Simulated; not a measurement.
Theory: DFT PBE, scalar-relativistic, plane waves, PAW. Settings: cutoff 420 eV, Γ-centred meshes spaced at most about 0.3 Å⁻¹, and about 0.25 Å⁻¹ or finer for metals (2π included), Gaussian smearing. No spin polarisation.

Each guess is relaxed in cell and atoms at zero pressure, on a coarse mesh first where it starts far from rest and then on a converged one. The steps can't lower the symmetry of the start, but it can rise. Energies are static (0 K, no zero-point motion).

Two unrelaxed guesses for CdTe5:

A.

```yaml
crystal:
  lattice:
    - [6.15021, 0.00000, 0.00000]
    - [-3.07511, 5.32624, 0.00000]
    - [0.00000, 0.00000, 6.58021]
  atoms:
    - { symbol: Cd, position: [0.00000, 0.00000, 0.50000] }
    - { symbol: Te, position: [0.50000, 0.00000, 0.50000] }
    - { symbol: Te, position: [0.00000, 0.50000, 0.50000] }
    - { symbol: Te, position: [0.50000, 0.50000, 0.50000] }
    - { symbol: Te, position: [0.33333, 0.66667, 0.00000] }
    - { symbol: Te, position: [0.66667, 0.33333, 0.00000] }
```

B.

```yaml
crystal:
  lattice:
    - [6.70394, 0.00000, 0.00000]
    - [-3.35197, 5.80578, 0.00000]
    - [0.00000, 0.00000, 5.51743]
  atoms:
    - { symbol: Cd, position: [0.00000, 0.00000, 0.00000] }
    - { symbol: Te, position: [0.00000, 0.50000, 0.50000] }
    - { symbol: Te, position: [0.50000, 0.50000, 0.50000] }
    - { symbol: Te, position: [0.33333, 0.66667, 0.00000] }
    - { symbol: Te, position: [0.50000, 0.00000, 0.50000] }
    - { symbol: Te, position: [0.66667, 0.33333, 0.00000] }
```

Task: Which guess leads to the lower structure, and by how much?

Result: A ends lower, by 82 meV/atom. A: P6/mmm at 35.9 Å³/atom → P6/mmm at 38.6 Å³/atom; B: P6/mmm at 35.8 Å³/atom → P6/mmm (CaCu5 type) at 34.5 Å³/atom. Counting Te atoms around Cd (those within 1.25 times the shortest such distance or 1.15 times the sum of covalent radii, 1.27 where that leaves under three; the shortest distance is added where it exceeds 1.18 times the sum of covalent radii), the end of A has Cd 6 from 4.0 Å and the end of B has Cd 18 from 4.0 Å. End of A. Conventional cell: a = 8.084 Å, c = 4.095 Å. Cd has 6 Te at 4.04 Å and 2 Cd at 4.09 Å (long against covalent radii, as for large ions); Te on a site of symmetry mmm has 4 Te at 3.10 Å, 6 Te at 4.04–4.09 Å and 2 Cd at 4.04 Å; Te on a site of symmetry -6m2 has 6 Te at 3.10 Å. End of B. Conventional cell: a = 6.975 Å, c = 4.911 Å. Around Cd lie 18 Te at 4.03–4.27 Å (long against covalent radii, as for large ions); Te on a site of symmetry mmm is surrounded by 4 Te at 3.18 Å, 4 Te at 3.49 Å and 4 Cd at 4.27 Å; Te on a site of symmetry -6m2 has 6 Te at 3.18 Å, 3 Te at 4.03 Å and 3 Cd at 4.03 Å.

Ends held by symmetry can be saddle points. Neither end is the lowest form computed: that has space group R32 (No. 155) and lies 176 meV/atom below the better end. Even the lowest of the cells shown lies +0.24 eV/atom against the elements. These runs have no spin–orbit coupling, which can matter for Te. Some candidate types were left out of the draw beforehand, so a known form may be missing.
